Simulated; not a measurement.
# YbN (rocksalt): one cell under locks on the spin

Task: run YbN (rocksalt) at one cell with the spin set up in several ways. Cell and atoms stay fixed. The cell was built by placing the elements on the sites of a structure type; the runs don't test whether it is the stable form.

Program: an electronic-structure code. Level of theory: DFT PBE+U (U_eff = 5 eV on Yb f), plane waves, PAW, no spin–orbit coupling unless a run says so. These are calculated values, not measurements.

2 further runs of the same task are left out: 2 that didn't finish.

### Step 1. Starting point

The structure is cubic, space group Fm-3m (No. 225). Conventional cell: a = 4.785 Å, b = 4.785 Å, c = 4.785 Å, α = 90.00°, β = 90.00°, γ = 90.00°. Yb (site symmetry m-3m) has 6 N at 2.39 Å as nearest neighbours. N (site symmetry m-3m) is surrounded by 6 Yb at 2.39 Å.

Structure file:

```
Yb N
1.0
     0.00000    2.39260    2.39260
     4.78520    2.39260    2.39260
     4.78520    4.78520    0.00000
Yb N
2 2
Cartesian
  2.3926 2.3926 2.3926
  4.7852 4.7852 2.3926
  0.0000 0.0000 0.0000
  2.3926 2.3926 0.0000
```

The runs: ferromagnetic start, free, symmetry kept, no search; ferromagnetic start, free, natural orbitals of the symmetric run filled by rank; antiferromagnetic directions held; ferrimagnetic site moments held at first, then free; total moment held at first, then free, 1.00 μB per cell; ferromagnetic start, free, default search.

### Step 2. Ferromagnetic start, free, symmetry kept, no search

Input file input.yaml:

```yaml
crystal:
  lattice:
    - [0.0, 2.39259873, 2.39259873]
    - [4.78519746, 2.39259873, 2.39259873]
    - [4.78519746, 4.78519746, 0.0]
  atoms:
    - { symbol: Yb, position: [0.5, 0.5, 0.0], spin: 1.0 }
    - { symbol: "N", position: [0.0, 0.0, 0.0] }
    - { symbol: Yb, position: [0.5, 0.5, 0.5], spin: 1.0 }
    - { symbol: "N", position: [0.0, 0.0, 0.5] }
basis:
  ecutwfc: 420
  ecutrho_ratio: 4
kpoints:
  mp_grid: { grid: [7, 7, 7] }
hamiltonian:
  xc: pbe
  hubbard:
    sites: [{ site: 0, l: f, u_eff: 5.0 }, { site: 2, l: f, u_eff: 5.0 }]
scf:
  occupations: { method: gaussian, width: 0.05 }
  lower_state_search: "off"
  max_iter: 150
output:
  forces: true
  stress: true
  eigenvalues: true
  populations: true
  hubbard: { sites: [{ site: 0, l: f }, { site: 2, l: f }] }
magnetization:
  spin_polarized: true
```

Launch:

```
$ dft run input.yaml --threads 4 --pin off --max-ram 6144MiB --backend cpu --events-out ev --progress --plain --runs-dir out
```

The log of the run, shortened:

```text
Warning: RAYON_NUM_THREADS=4 ignored (pool sized by the plan → 4); use --threads N
[...]
Yb: projections on atomic orbitals take those of the free atom [Kr 4d10] 4f14 5s2 5p6 5d0 6s2, of charge +0.00 (hamiltonian.pseudopotentials.projection_atoms); the dataset's partial waves leave at most 1.5e-4 of an orbital's norm unspanned inside its sphere
N: projections on atomic orbitals take those of the free atom [He] 2s2 2p3, of charge +0.00 (hamiltonian.pseudopotentials.projection_atoms); the dataset's partial waves leave at most 9.3e-9 of an orbital's norm unspanned inside its sphere
[...]
Pseudopotentials: kind: paw
Pseudopotential: Yb, paw, valence charge 24, recommended cutoff 420 eV (normal), Yb.paw
[...]
  Yb2 f_4F: site group Oh (m-3m); on the run's cell D4h (4/mmm)
  Yb2 f_4F up     Tr n = 6.7977  λ = 0.943 0.947 0.947 0.988 0.989 0.989 0.995  [x(x2-3y2) 0.63 (T1u 1.00) T1u(1.00)/A2u(1.00) | 2× z3 0.50 (T1u 1.00) T1u(1.00)/Eu(1.00) | 3× z(x2-y2) 0.33 (T2u 1.00) T2u(1.00)/Eu(0.67) | xyz 1.00 (A2u 1.00) A2u(1.00)/B2u(1.00)]
  Yb2 f_4F dn     Tr n = 6.7650  λ = 0.932 0.932 0.939 0.988 0.989 0.989 0.995  [2× z3 0.50 (T1u 1.00) T1u(1.00)/Eu(1.00) | x(x2-3y2) 0.62 (T1u 1.00) T1u(1.00)/A2u(1.00) | 3× z(x2-y2) 0.33 (T2u 1.00) T2u(1.00)/Eu(0.67) | xyz 1.00 (A2u 1.00) A2u(1.00)/B2u(1.00)]
  Tr n, λ and their labels are of the run-group-symmetrised matrices; stabiliser: 32 of 64 elements of G0×{1,Θ} (closed), max defect 4.2e-15 at τ = 9.5e-5
```

It took 8 s on 4 threads of Arm Neoverse V1, shared host; peak memory 0.51 GiB.

Result: no gap, pressure 6.2 GPa, no moment over 0.05 μB in any sphere, largest force component 0.00 eV/Å, 32 symmetry operations imposed.

How the shells are filled (orbitals counted by the eigenvalues of the occupation matrices):

| shell | channel | electrons | over 0.8 | 0.2 to 0.8 | under 0.2 |
| --- | --- | --- | --- | --- | --- |
| Yb 4f (atom 1) | up | 6.80 | 7 | 0 | 0 |
| Yb 4f (atom 1) | down | 6.77 | 7 | 0 | 0 |

(Continued in part 2 of 3.)
